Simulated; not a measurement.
Notes on ZnS

```yaml
crystal:
  lattice:
    - [0.00000, 2.64367, 2.64367]
    - [2.64367, 0.00000, 2.64367]
    - [2.64367, 2.64367, 0.00000]
  atoms:
    - { symbol: Zn, position: [0.00000, 0.00000, 0.00000] }
    - { symbol: S, position: [0.50000, 0.50000, 0.50000] }
```

Level: r2SCAN, no spin polarisation; 500 eV; 11×11×11 Γ-centred mesh; fermi-dirac occupations (width 0.1 eV); the program, fixed geometry.

Task: Are the atoms at rest?

Result: The forces vanish by the symmetry of the sites.

Task: Give the Bader charges.

Result: Bader charges in e: Zn +1.05, S -1.05. In the mean Zn gives up most and S takes most.

Task: Is there a gap?

Result: Counting bands on this mesh leaves a gap of 0.25 eV, but it is narrow, so a finer mesh and a narrower smearing would have to settle it.

Task: Describe some of the short contacts.

Result: Zn–S at 2.64 Å: least valence density 0.26 e/Å³ and ELF 0.23 there. Both are smooth PAW fields, read partly inside the augmentation spheres.

Origin: a known structure type with other elements, at an estimated volume, so it need not be a known compound. Caveats: the gap is not wide against the smearing.

Time and hardware: the run behind this (2 atoms in its input) took 17 s of wall time on one thread (processor not recorded). The program was a development build.
